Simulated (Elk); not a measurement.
A metal with nuclear charge 71.00 (Lu)

Elk 11.2.3 (with local patches), all-electron APW+lo, PBE, scalar-relativistic bands, R·Kmax = 7.5, lmax = 8, energies extrapolated to zero smearing, Fermi–Dirac smearing of 0.054 eV, spheres of 2.60 bohr, meshes bcc 14×14×14, fcc 14×14×14, hcp 13×13×7; all structures at 27.42 Å³/atom, hcp at c/a = 1.62. For eight real non-magnetic metals such differences agreed with a second LAPW code within 2 meV/atom on the same meshes, but the meshes themselves leave up to 10 meV/atom. N(EF) comes from the interpolated density of states. The volume was set, not relaxed.

**Question.** Which structure is lowest at this volume?

**Answer.** hcp, 28 meV/atom below fcc:

```tsv
structure	E − E(bcc, no spin) (meV/atom)	N(EF), interpolated DOS (states/eV/atom)
bcc	0.0	2.12
fcc	-111.8	1.47
hcp	-140.3	1.69
```

Run times: 3 timed runs behind this took 19 to 39 s of wall time each, on one thread of Arm Neoverse V2. Launch command: `OMP_NUM_THREADS=1 elk`. The hosts were shared, so the times are rough.
